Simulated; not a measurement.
# Equation of state of iron, dhcp

Method: DFT, RPBE, plane waves (420 eV) with PAW, scalar-relativistic. (PAW data from PBE, frozen cores regenerated.)

The cell is scaled uniformly from the relaxed one, with fractional coordinates and shape fixed. Energies are extrapolated to zero smearing, pressures are those at the given smearing. Magnetic state: spin not included. It is not the lowest magnetic state of this structure.

```csv
V (Å³/atom),E − E₀ (meV/atom),P (GPa)
9.225,154.3,45.57
9.644,62.0,26.85
10.063,13.5,11.92
10.483,0.0,0.00
10.902,14.5,-9.51
11.321,51.4,-17.08
11.740,106.0,-23.10
```

Q: Fit a third-order Birch-Murnaghan equation.

A: V₀ = 10.46 Å³/atom, B₀ = 268 GPa, B₀′ = 4.6.

Cost: 7 timed runs behind this (RPBE equation of state) needed 5.5 to 9.2 s of wall time each (median 7.3 s), on 2 threads of Intel Xeon Platinum 8175M (Skylake/Cascade Lake). Shared hosts; development build.
